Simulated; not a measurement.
# VN under strain: Field gradients at the nuclei

The cell is a COD entry, relaxed with PBE at fixed cell and then changed (z compressed by 2 %, ions relaxed).

```xyz
2
Lattice="0.0000 2.0640 2.0227 2.0640 0.0000 2.0227 2.0640 2.0640 0.0000" Properties=species:S:1:pos:R:3 pbc="T T T"
V     0.0000    0.0000    0.0000
N     2.0640    2.0640    2.0227
```

Atom numbers follow the list; atoms alike are taken as one site, whose name carries the number of the first.

Computed with an electronic-structure code: DFT, PBE, plane waves and PAW, scalar-relativistic, collinear spin, 420 eV cutoff, Γ-centred 19×19×19 k-points, Fermi–Dirac smearing 0.05 eV. Start moments as typed (μB): 2 on each V, none on the rest.

V_zz is the principal component of the electric field gradient with the largest magnitude, η = (V_xx − V_yy)/V_zz and C_Q = eQV_zz/h.

⁵¹V: I = 7/2, Q = -52.00 mb; 14N: I = 1, Q = 20.44 mb. Quadrupole moments are those of Pyykkö's year-2017 table.

Q: What field gradients does the calculation give at each kind of site?

A: 

| site | atoms (order as listed) | first shell | V_xx, V_yy, V_zz (10²¹ V/m²) | η | C_Q (MHz) |
| --- | --- | --- | --- | --- | --- |
| V | 1 | 6 N at 2.02–2.06 Å | 0.83, 0.83, -1.67 | 0.00 | 2.09 |
| N | 2 | 6 V at 2.02–2.06 Å | 0.30, 0.30, -0.61 | 0.00 | -0.300 |

An axis of threefold or higher order runs through V and N, so V_zz lies along it and η is zero.

The run finds no gap above 0.1 eV (a metal, or nearly one), so the gradients can move by 10 % or more with the k-mesh. The start moments die out, and the run ends without spin.

The run behind this (2 atoms in its input) needed 39 s (wall time) on one thread of Intel Xeon Platinum 8259CL (Skylake/Cascade Lake), with a peak memory of 0.64 GiB. Command: `dft run input.yaml --threads 1 --pin off --max-ram 3072MiB --backend cpu --events-out ev --progress --plain --runs-dir out`. The host was shared with other jobs. The program was a development build.
